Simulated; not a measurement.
# Honeycomb InP monolayer in a perpendicular field

Wanted: the out-of-plane response of the honeycomb InP monolayer. A positive field points along +c.

Program: an electronic-structure code. Level of theory: plane-wave DFT, PBE-D3(BJ), built-in PAW. Results are calculated unless marked as measured.

### 1. The starting structure

The cell holds 2 atoms: 1 P and 1 In. Cell: a = 4.250 Å, b = 4.250 Å, c = 32.000 Å, α = 90.0°, β = 90.0°, γ = 120.0°. Vacuum lies along c.

### 2. Relaxing the slab

The starting cell is a guess, so the in-plane lattice and the atoms are relaxed first, with the slab cut off from its images along the normal.

input.yaml reads:

```yaml
crystal:
  lattice:
    - [4.25, 0.0, 0.0]
    - [-2.125, 3.6806079661, 0.0]
    - [0.0, 0.0, 31.9999999995]
  atoms:
    - { symbol: P, position: [0.6666666667, 0.3333333333, 0.4921875] }
    - { symbol: In, position: [0.3333333333, 0.6666666667, 0.5078125] }
  periodic: [true, true, false]
kpoints:
  mp_grid: { grid: [12, 12, 1] }
hamiltonian:
  xc: pbe
  dispersion: d3bj
scf:
  occupations: { method: fermi_dirac, width: 0.05 }
  convergence: { dr2_threshold: 1.0e-09 }
relax:
  f_tol: 0.004
  max_steps: 90
  cell: {}
output:
  write_potential: true
  write_density: true
  volumetric_format: npy
```

Command:

```bash
$ dft run input.yaml --threads 2 --pin off --max-ram 3072MiB --backend cpu --events-out ev --progress --plain --runs-dir out
```

Then come: single point, field 0; atoms held, field 0.1 V/Å; atoms held, field -0.1 V/Å; response, atoms held. Settings of the main run: cutoff 420 eV, 12×12×1 k-mesh, smearing width 0.02585 eV, 1 layers, stack honeycomb InP monolayer.

Q: Predict the gap without field; step between the vacuum levels; and equivalent conductor thickness, atoms held.

The induced dipole equals that of a perfect conductor 3.22 Å thick, while the outer atoms lie 0.50 Å apart; an out-of-plane ε follows only once a thickness t is chosen, by 1 − 1/ε = 3.22 Å / t. The two faces differ: the vacuum level above lies 1.03 eV lower than the one below. The gap stays within 0.01 eV of 1.14 eV over the fields run, up to 0.1 V/Å in size.

```
gap without field                          : 1.14 eV
ionisation energy, upper face              : 4.64 eV
electron affinity, upper face              : 3.50 eV
step between the vacuum levels             : -1.03 eV
equivalent conductor thickness, atoms held : 3.22 Å
```

Semilocal functionals give gaps that are too small, and excitons are not included. Spin-orbit coupling is left out, which matters for the bands of elements this heavy.

Wall times in the study that this comes from, which may hold more runs than are used here (PBE-D3(BJ), InP, 2 atoms, k-mesh 12×12×1, cutoff 420 eV), all on 2 threads of Arm Neoverse V2, shared host:

| run | runs | wall time |
| --- | --- | --- |
| cell relaxation | 1 | 33 s |
| SCF, bands and DOS | 1 | 8.6 s |
| SCF and bands | 2 | 8.9 to 9.2 s each |

[Logs are printed without paths, hosts, clocks, repeated set-up lines and the standing remarks that a program may print on its own settings, such as how far it seeks lower states.]

[Hosts, paths, dates, database ids (printed as entryN), source tags and the programs' standing remarks are cut or masked in the printed files.]

[Maps of the electrostatic potential energy from the program leave out the sawtooth potential of an applied field or a dipole correction, so their vacuum need not be flat; planar profiles and work functions include it.]
